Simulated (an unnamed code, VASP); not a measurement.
## C6H6: VASP beside the unnamed code

```
C H
1.0
    14.00000    0.00000    0.00000
     0.00000   13.00000    0.00000
     0.00000    0.00000   12.00000
C H
6 6
Direct
  0.40046 0.49269 0.50000
  0.44435 0.58918 0.50000
  0.54389 0.59649 0.50000
  0.59954 0.50731 0.50000
  0.55565 0.41082 0.50000
  0.45611 0.40351 0.50000
  0.32274 0.48698 0.50000
  0.40090 0.65881 0.50000
  0.57816 0.67183 0.50000
  0.67726 0.51302 0.50000
  0.59910 0.34119 0.50000
  0.42184 0.32817 0.50000
```

Alike in both runs: functional PBE; k mesh 1 × 1 × 1; no spin polarisation.

The unnamed code relaxed the structure, and its values are those at the end. VASP's run is a single point on that final structure, the one shown.

```csv
,VASP,unnamed code
version,VASP 6.6.1,unnamed code
potentials or method,"VASP PAW PBE potentials, release 64 (C, H)","scalar-relativistic, plane waves, PAW"
plane-wave cutoff (eV),520,420
occupations,"gaussian, width 0.01 eV",fixed
valence electrons in the cell,30,30
```

```tsv
	VASP	unnamed code	unnamed code less VASP
rms of the force components (eV/Å)	0.015	0.000	-0.0152
```

Time and hardware:

- unnamed code: 3.4 s of wall time on 8 threads of an Arm Neoverse V1, started by `dft run input.yaml --threads 8 --pin off --max-ram 16384MiB --backend cpu --events-out ev --progress --plain --runs-dir out`.

Each run was timed once on a shared host, so it is rough. The unnamed code's time covers its whole relaxation, of 4 steps. The unnamed code was a development build.
